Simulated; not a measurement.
**Structures of CaBe₂: which is lowest?**

Plane-wave DFT with scalar-relativistic PAW potentials, cutoff 420 eV, Γ-centred meshes chosen by cell and gap, Gaussian smearing with energies taken to zero width. Every cell was relaxed (cell and atoms) in a run of its own, within the symmetry of its start. Functional: PBE.

Relaxed structures (starts from databases or built by putting these elements on another compound's sites):
A. I4/mmm, 3 atoms in the computed cell, a = 3.029 Å, c = 10.376 Å; sites (symmetry × multiplicity) Ca 4/mmm × 2, Be 4mm × 4; start: built
B. I4/mcm, 6 atoms in the computed cell, a = 4.408 Å, c = 9.807 Å; sites (symmetry × multiplicity) Ca 422 × 4, Be m.2m × 8; start: built

Q: Rank them by energy. Could pressure change the order?

A:
```tsv
structure	group	E − E(lowest) (meV/atom)	V (Å³/atom)	gap on mesh (eV)
B	I4/mcm	0.0	15.88	0.00
A	I4/mmm	157	15.86	0.00
```

B is lowest, 157 meV/atom under A. The two lowest differ in volume by under 3 %, too little for a first-order estimate of what pressure does to that pair (other pairs aren't weighed here); with rigid cells even 3 % in favour of the higher one would need about 53 GPa. Other structures may lie lower than all of these, and vibrations aren't counted.

Of two timed runs behind this (PBE cell relaxation; inputs of 3 to 6 atoms), the shorter needed 77 s of wall time and the longer 2.8 min, on one thread of Arm Neoverse V1. Launch command: `dft run input.yaml --threads 1 --pin off --max-ram 2560MiB --backend cpu --events-out ev --progress --plain --runs-dir out`. The hosts were shared with other jobs. The program was a development build.
